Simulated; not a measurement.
Computed with DFT PBE, scalar-relativistic, plane waves, PAW. Cutoff 420 eV, Γ-centred meshes of about 0.25 Å⁻¹ or finer for metals and 0.3 Å⁻¹ for insulators (2π included), Gaussian smearing. No spin polarisation.

Relaxed forms of HfSiO4:

Cell 1.

Space group Cmcm (No. 63). a = 5.476 Å, b = 8.214 Å, c = 6.723 Å, α = 90.00°, β = 90.00°, γ = 90.00°
```json
{"atom": "Hf", "site": "4a", "symmetry": "2/m..", "x": "0.0000", "y": "0.0000", "z": "0.5000"}
{"atom": "Si", "site": "4c", "symmetry": "m2m", "x": "0.5000", "y": "0.8510", "z": "0.7500"}
{"atom": "O", "site": "8g", "symmetry": "..m", "x": "0.2483", "y": "0.9684", "z": "0.7500"}
{"atom": "O", "site": "8f", "symmetry": "m..", "x": "0.5000", "y": "0.7416", "z": "0.9488"}
```

Cell 2.

Space group Pmn2_1 (No. 31). a = 6.052 Å, b = 4.941 Å, c = 4.790 Å, α = 90.00°, β = 90.00°, γ = 90.00°
| atom | site | symmetry | x | y | z |
| --- | --- | --- | --- | --- | --- |
| Hf | 2a | m.. | 0.5000 | 0.9429 | 0.8022 |
| Si | 2a | m.. | 0.5000 | 0.3537 | 0.2355 |
| O | 4b | 1 | 0.7904 | 0.8271 | 0.5969 |
| O | 2a | m.. | 0.0000 | 0.3493 | 0.5977 |
| O | 2a | m.. | 0.0000 | 0.7034 | 0.0665 |

Cell 3.

Space group I4_1/amd:1 (No. 141). a = 6.646 Å, b = 6.646 Å, c = 6.014 Å, α = 90.00°, β = 90.00°, γ = 90.00°
```json
{"atom": "Hf", "site": "4a", "symmetry": "-4m2", "x": "0.0000", "y": "0.0000", "z": "0.0000"}
{"atom": "Si", "site": "4b", "symmetry": "-4m2", "x": "0.0000", "y": "0.0000", "z": "0.5000"}
{"atom": "O", "site": "16h", "symmetry": ".m.", "x": "0.5000", "y": "0.3158", "z": "0.8189"}
```

Question: Order them by Kohn–Sham gap, widest first, and say which is lowest in energy.

Answer: Gaps on the mesh: 5.33 eV for cell 3, 4.59 eV for cell 2, 3.19 eV for cell 1. Lowest in energy is cell 3; cell 1 lies 132 meV/atom higher and cell 2 lies 138 meV/atom higher. The lowest form also has the widest gap. Counting O atoms around Hf and Si (those within 1.25 times the shortest such distance or 1.15 times the sum of covalent radii): cell 1 (Cmcm, 12.6 Å³/atom) has Hf 6, Si 4; cell 2 (Pmn2_1, 11.9 Å³/atom) has Hf 6, Si 4; cell 3 (zircon type, I4_1/amd, 11.1 Å³/atom) has Hf 8, Si 4.

Gaps are read on each cell's k mesh and can be smaller between its points; Kohn–Sham gaps at this level usually fall short of measured ones. Spin–orbit coupling, which can matter for Hf, is left out. Cells relaxed within their symmetry can be saddle points. Some structure types and database cells were kept out of the candidates from the start, so a known form may be missing.

Cost: 3 of the runs behind this (PBE cell relaxation; inputs of 12 atoms) took 38 s to 3.5 min of wall time each, on one thread of Intel Xeon Platinum 8488C (Sapphire Rapids). Launch command: `dft run input.yaml --threads 1 --pin off --max-ram 2560MiB --backend cpu --events-out ev --progress --plain --runs-dir out`. The hosts were shared, so the times are rough. The program was a development build.
